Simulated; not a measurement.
CaSi2N2 polymorphs, one row open

Computed with DFT PBE, scalar-relativistic, plane waves, PAW. Settings: cutoff 420 eV, Γ-centred meshes spaced at most about 0.3 Å⁻¹, and about 0.25 Å⁻¹ or finer for metals (2π included), Gaussian smearing. No spin polarisation.

All energies are static (0 K, no zero-point motion). Rows are sorted by volume; energies count from the lowest form computed. Coordination counts N atoms around Ca and Si (those within 1.25 times the shortest such distance or 1.15 times the sum of covalent radii, 1.27 where that leaves under three; a plus sign parts nearer from farther groups; the shortest distance is added where it exceeds 1.18 times the sum of covalent radii). The table shows 6 of 7 forms computed.

```
row    form    source  atoms             coordination  V (Å³/atom)  gap on mesh (eV)  ΔE (meV/atom)
  1  I4/mmm  invented      5    Ca 8 from 3.4 Å, Si 4         14.6                 0             59
  2    Cmmm  invented      5               Ca 2, Si 4         14.9                 0            655
  3  I4/mmm  invented      5               Ca 2, Si 4         15.1                 0            381
  4    Cmmm  invented      5               Ca 2, Si 2         21.2                 0              0
  5  I4/mmm  invented      5  Ca 2, Si 4+4 from 3.2 Å         22.8                 0              ?
  6  I4/mmm  invented      5    Ca 8 from 3.4 Å, Si 2         23.1                 0            700
```

The cell of row 5:

Space group I4/mmm (No. 139). a = 6.382 Å, b = 6.382 Å, c = 5.589 Å, α = 90.00°, β = 90.00°, γ = 90.00°
```csv
atom,site,symmetry,x,y,z
Ca,2a,4/mmm,0.0000,0.0000,0.0000
Si,4c,mmm.,0.0000,0.5000,0.0000
N,4e,4mm,0.0000,0.0000,0.4001
```

Question: How far above the lowest form does the open row lie?

Answer: 0.85 eV/atom, which puts it above row 6, the highest in the table. The shortest distance is 1.12 Å (N–N) in row 5 and 1.76 Å (Si–N) in the lowest form (row 4). Row 5 holds N–N pairs as short as in free N₂ molecules (shortest 1.12 Å); the lowest form (row 4) holds Si–Si nets (shortest 2.38 Å).

An observed structure of this formula, if there is one, may be missing.

A magnetic state wasn't ruled out in cells without spin, among them Cmmm at 21.2 Å³/atom, I4/mmm at 14.6 Å³/atom, I4/mmm at 15.1 Å³/atom, Cmmm at 14.9 Å³/atom, I4/mmm at 23.1 Å³/atom and others. Cells relaxed within their symmetry can be saddle points. Some types were kept out of the candidates beforehand, so the set may lack a known form.
